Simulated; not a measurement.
Theory: DFT PBE, scalar-relativistic, plane waves, PAW. All cells share a 420 eV cutoff and Γ-centred k meshes spaced about 0.3 Å⁻¹ or finer (0.25 for metals, 2π included). No spin polarisation.

Structures of Na2GaCl3, relaxed with PBE:

A. Space group P-4m2 (No. 115), tetragonal, a = 4.016 Å, c = 10.626 Å. Na is surrounded by 5 Cl at 2.81–2.84 Å; Ga has 4 Cl at 2.84 Å; Cl on a site of symmetry 2mm is surrounded by 5 Na at 2.81–2.84 Å; around Cl on a site of symmetry -4m2 lie 4 Ga at 2.84 Å.

B. Space group P4/mmm (No. 123), tetragonal, a = 3.548 Å, c = 10.779 Å. Around Na lie 8 Cl at 3.04–3.06 Å, 5 Na at 3.52–3.55 Å and 1 Ga at 3.63 Å; Ga has 8 Cl at 3.16 Å, 4 Ga at 3.55 Å and 2 Na at 3.63 Å; Cl on a site of symmetry 4mm is surrounded by 4 Na at 3.04 Å, 4 Ga at 3.16 Å, 5 Cl at 3.48–3.55 Å and 1 Cl at 3.83 Å; Cl on a site of symmetry 4/mmm has 8 Na at 3.06 Å and 6 Cl at 3.48–3.55 Å.

C. Space group P4mm (No. 99), tetragonal, a = 5.188 Å, c = 9.583 Å. Na has 4 Cl at 2.67–2.83 Å; Ga is surrounded by 1 Cl at 2.29 Å; Cl on its first site has 1 Ga at 2.29 Å; around Cl on its second site lie 4 Na at 2.83 Å; 1 more site not described.

With PBE the energies per atom relative to A are: B +45 meV, C +82 meV.

Question: What do the differences become with r2SCAN (500 eV) at these PBE geometries?

Answer: The order stays A < B < C.

```tsv
cell	group	coarse PBE screen (meV/atom, to 10)	PBE, fine mesh (meV/atom)	r2SCAN at the PBE cell (meV/atom)	r2SCAN pressure (GPa)	gap PBE (eV)	gap r2SCAN (eV)
A	P-4m2	0	0	0	-0.8	2.01	2.13
B	P4/mmm	80	45	19	-0.9	2.97	3.42
C	P4mm	90	82	97	-0.5	2.76	3.11
```

Energies count from A, gaps are read on the mesh, and pressure is positive in compression.

Weakly bound directions are ill-defined at this level, which has no dispersion term (P-4m2, P4mm), and this can change margins and order among such cells. Kohn–Sham gaps at this level usually fall short of measured ones. With atoms moved at random, B (by 96 meV/atom) and C (by 155 meV/atom) fell into a lower structure. A had no clear such test and can be a saddle point.

Wall time of the runs with 6 atoms in the input, where recorded: r2SCAN single point (3 runs), 13 to 45 s each; PBE cell relaxation (3 runs), 28 s to 3 min each. They ran on one thread of Arm Neoverse V1. Launch command: `dft run input.yaml --threads 1 --pin off --max-ram 2560MiB --backend cpu --events-out ev --progress --plain --runs-dir out`. This isn't a like-for-like benchmark. The hosts were shared, and the program was a development build.
